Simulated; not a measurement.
SnS:

```
Sn S
1.0
     3.66318    0.00000    0.00000
     0.00000    3.66318    0.00000
     0.00000    0.00000    3.66318
Sn S
1 1
Direct
  0.00000 0.00000 0.00000
  0.50000 0.50000 0.50000
```

The cell was built by a generator and needn't be a form met in nature.

- Program: an electronic-structure code
- Task: relaxation of cell and atoms
- Functional: PBEsol
- Potentials or basis: built-in PAW
- Cutoff: 420 eV (not typed: the program's choice for these potentials)
- k mesh: 7 × 7 × 7
- Occupations: fermi-dirac, width 0.05 eV
- Spin: no spin polarisation

At the start: volume 24.58 Å³/atom.

Question: How do energy, volume and symmetry change on relaxing?

Answer: It ends after 4 steps and the volume is 21.22 Å³/atom (-13.7 %); space group Pm-3m (No. 221, to 0.05 Å).

The path:
```csv
step,energy change (eV),largest force (eV/Å),volume (Å³)
1,0.0000,0.0000,49.16
2,-0.1788,0.0000,42.28
3,-0.1789,0.0000,42.44
4,-0.1780,0.0000,42.44
```

Final structure:
```yaml
crystal:
  lattice:
    - [3.48808, 0.00000, 0.00000]
    - [0.00000, 3.48808, 0.00000]
    - [0.00000, 0.00000, 3.48808]
  atoms:
    - { symbol: Sn, position: [0.00000, 0.00000, 0.00000] }
    - { symbol: S, position: [0.50000, 0.50000, 0.50000] }
```

Caveat: the plane-wave basis is chosen anew once the cell has moved, so the energies of steps on either side of that aren't comparable; the PAW data sets come from PBE, with cores solved anew for the run's functional, which leaves a small shift of forces and pressure.

The PBEsol cell relaxation behind this (2 atoms in its input) took 2.4 s on 2 threads of Arm Neoverse V2, with a peak memory of 0.3 GiB. Launch command: `dft run input.yaml --threads 2 --pin off --max-ram 5632MiB --backend cpu --events-out ev --progress --plain --runs-dir out`. The host was shared, and the program was a development build.
